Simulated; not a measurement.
## TePt under changes of volume

One of the cells (26.141 Å³/atom); the others are scaled copies at fixed shape and fractional positions:

```xyz
2
Lattice="3.9549 0.0000 0.0000 -1.9774 3.4250 0.0000 0.0000 0.0000 3.8598" Properties=species:S:1:pos:R:3 pbc="T T T"
Pt    0.0000    0.0000    0.0000
Te    1.9774    1.1417    1.9299
```

Measurements of this composition are mostly on another form, of space group No. 166.

- Program: an electronic-structure code
- Functional: PBE
- Potentials or basis: built-in PAW
- Cutoff: 420 eV (not typed: the program's choice for these potentials)
- k mesh: 8 × 8 × 7
- Occupations: fermi-dirac, width 0.05 eV
- Spin: no spin polarisation

```csv
volume (Å³/atom),energy over the lowest point (meV/atom),pressure (GPa)
24.573,0.00,-8.3
25.096,29.24,-9.6
25.618,62.38,-10.7
26.141,98.84,-11.6
26.664,138.10,-12.4
27.187,179.72,-13.0
27.710,?,?
```

Task: What does the run at 27.710 Å³/atom give?

Result: Energy over the lowest point 223.30 meV/atom; pressure -13.6 GPa.

Worked out: A Birch-Murnaghan fit of order 3 (a polynomial in V^(-2/3)) to the other rows has no minimum within the range. It gives 223.26 meV/atom at 27.710 Å³/atom, against the run's 223.30, and -dE/dV = -13.6 GPa, against -13.6.

Energies are extrapolated to zero smearing.

Cost: 7 timed runs behind this (PBE single point; inputs of 2 atoms) took 2.2 to 3.1 s of wall time each (median 2.2 s), on one thread of Intel Xeon at 2.3 GHz. Launch command: `dft run input.yaml --threads 1 --pin off --max-ram 3584MiB --backend cpu --events-out ev --progress --plain --runs-dir out`. The hosts were shared with other jobs. The program was a development build.
